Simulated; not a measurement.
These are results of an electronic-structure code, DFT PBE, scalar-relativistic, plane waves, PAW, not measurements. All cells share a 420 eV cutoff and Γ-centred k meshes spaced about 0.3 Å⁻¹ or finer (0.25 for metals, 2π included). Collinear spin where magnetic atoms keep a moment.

These are static total energies at zero pressure.

Two relaxed structures of FeCu2Te3:

A. (ferromagnetic moments up to 2.8 μB) Space group P4mm (No. 99), tetragonal, a = 3.594 Å, c = 12.148 Å. Fe has 1 Te at 2.57 Å, 4 Te at 2.78 Å and 4 Cu at 2.94 Å; Cu on its first site has 1 Te at 2.60 Å, 4 Te at 2.76 Å and 4 Fe at 2.94 Å; Cu on its second site has 4 Te at 2.61 Å; around Te on its first site lie 4 Cu at 2.61 Å; Te on its second site has 1 Cu at 2.60 Å and 4 Fe at 2.78 Å; 1 more site not described.

B. (ferromagnetic moments up to 2.8 μB) Space group P-6m2 (No. 187), hexagonal, a = 4.361 Å, c = 9.191 Å. Around Fe lie 3 Te at 2.52 Å and 2 Cu at 2.57 Å; around Cu lie 1 Fe at 2.57 Å and 3 Te at 2.59 Å; Te on a site of symmetry 3m is surrounded by 3 Cu at 2.59 Å and 1 Te at 2.86 Å; around Te on a site of symmetry -6m2 lie 3 Fe at 2.52 Å.

Question: Which would you expect to be lower, and how large is the difference?

Answer: B is lower, by 13 meV/atom. A has space group P4mm (No. 99), 26.1 Å³/atom and no gap on its mesh; B has space group P-6m2 (No. 187), 25.2 Å³/atom and no gap. Counting Te atoms around Cu and Fe (those within 1.25 times the shortest such distance or 1.15 times the sum of covalent radii; a slash parts the counts of unlike sites), A has Fe 5, Cu 4/5 and B has Fe 3, Cu 3. B holds Te–Te pairs (shortest 2.86 Å); in A the shortest Te–Te distance is 3.59 Å. Even the lower one lies +0.17 eV/atom against the reference forms of the elements (uncorrected), so neither is stable at this level. Both come from trial cells of a structure search.

The k mesh leaves some 4 meV/atom of noise in the energy of each metallic cell. Weakly bound directions are ill-defined at this level, which has no dispersion term (P4mm), and this can change margins and order among such cells. Spin–orbit coupling, which can matter for Te, is left out. The magnetic state reached may not be the lowest. Cells relaxed within their symmetry can be saddle points. Some candidate types were left out of the draw beforehand, so a known form may be missing.

Run times: of two of the runs behind this (PBE cell relaxation; inputs of 6 atoms), the shorter took 2 min of wall time and the longer 5.6 min, on 4 threads of Arm Neoverse V1. Launch command: `dft run input.yaml --threads 4 --pin off --max-ram 10240MiB --backend cpu --events-out ev --progress --plain --runs-dir out`. The hosts were shared, so the times are rough. The program was a development build.
